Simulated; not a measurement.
## K₂PtI₆: reading a single point

```
CELL_PARAMETERS angstrom
0.00000 5.43065 5.43065
5.43065 0.00000 5.43065
5.43065 5.43065 0.00000
ATOMIC_POSITIONS crystal
I 0.23920 0.23920 0.76080
I 0.76080 0.76080 0.23920
I 0.76080 0.23920 0.23920
I 0.23920 0.76080 0.76080
I 0.23920 0.76080 0.23920
I 0.76080 0.23920 0.76080
K 0.25000 0.25000 0.25000
K 0.75000 0.75000 0.75000
Pt 0.00000 0.00000 0.00000
```

Level: r2SCAN, no spin polarisation; 500 eV; 6×6×6 Γ-centred mesh; fermi-dirac occupations (width 0.1 eV); the program, fixed geometry.

How is the charge shared?

Bader charges in e: K +0.86, Pt +0.09, I -0.30. In the mean K gives up most and I takes most.

What do density and ELF say about some of the short contacts?

I–Pt at 2.60 Å: least valence density 0.57 e/Å³ and ELF 0.45 there. K–I at 3.84 Å: least valence density 0.03 e/Å³ and ELF 0.02 there, so no covalent bond. These are pseudo-fields; inside the PAW spheres they differ from the all-electron ones.

What is the character of the valence top and the conduction bottom?

Within 0.7 eV of the edges, the states project mainly on I p (98 %) below the gap and on I p (61 %) and Pt d (30 %) above it.

Is there a gap, and of what kind?

The gap is 0.50 eV, indirect (the least direct gap found is 0.54 eV). A semilocal functional usually gives too small a gap.

Origin: a known structure type with other elements, at an estimated volume, so it need not be a known compound. Caveats: no spin-orbit coupling, which can shift this gap by tenths of an eV.

Run time: the run behind this (9 atoms in its input) needed 2.8 min of wall time on one thread (processor not recorded). The program was a development build.
